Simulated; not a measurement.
# WSe2: a single-point run

Aim: a sound single-point run of WSe2. The structure is shown as the input types it. The cell is built on a prototype (3R-MoS2 type) and needn't be the phase found in nature.

Method: density functional or hybrid calculation with the settings of its input, plane waves.

2 further runs of the same task are left out: 1 for a known fault of the program, 1 that didn't finish.

## 1. Starting point

Symmetry: R3m, No. 160, trigonal system. Conventional cell: a = 3.302 Å, b = 3.302 Å, c = 19.739 Å, α = 90.00°, β = 90.00°, γ = 120.00°. W (site symmetry 3m) is surrounded by 6 Se at 2.53 Å. Se (site symmetry 3m) is surrounded by 3 W at 2.53 Å.

Structure file:

```xyz
3
Lattice="1.6511 0.9532 6.5796 -1.6511 0.9532 6.5796 0.0000 -1.9065 6.5796" Properties=species:S:1:pos:R:3 pbc="T T T"
W     0.0000    0.0000   -0.0004
Se    0.0000    0.0000    8.2440
Se    0.0000    0.0000    4.9157
```

## 2. The run

File input.yaml:

```yaml
crystal:
  lattice:
    - [1.6510739566, 0.9532479933, 6.5796479446]
    - [-1.6510739566, 0.9532479933, 6.5796479446]
    - [0.0, -1.9064959866, 6.5796479446]
  atoms:
    - { symbol: W, position: [-1.83143e-05, -1.83143e-05, -1.83143e-05] }
    - { symbol: Se, position: [0.4176504316, 0.4176504316, 0.4176504316] }
    - { symbol: Se, position: [0.2490345494, 0.2490345494, 0.2490345494] }
kpoints:
  mp_grid: { grid: [6, 6, 6] }
hamiltonian:
  xc: r2scan
scf:
  occupations: { method: cold, width: 1.5 }
  n_extra_bands: 4
output:
  forces: true
  stress: true
  eigenvalues: true
```

Launch:

```console
dft run input.yaml --threads 4 --pin off --max-ram 3686MiB --backend cpu --events-out ev --progress --plain --runs-dir out
```

Q: Will this input give a usable result? If not, why, and what should change?

The run converged and reported no error. That alone doesn't make the input a sound one.

The suspect setting: scf.occupations.width is 1.5. A smearing this wide moves electrons out of filled levels into empty ones.

Run again and compare: set scf.occupations.width to 0.2.

Of two timed runs behind this (inputs of 3 atoms), the shorter needed 7 s of wall time and the longer 8 s, on 4 threads (processor not recorded). The program was a development build.
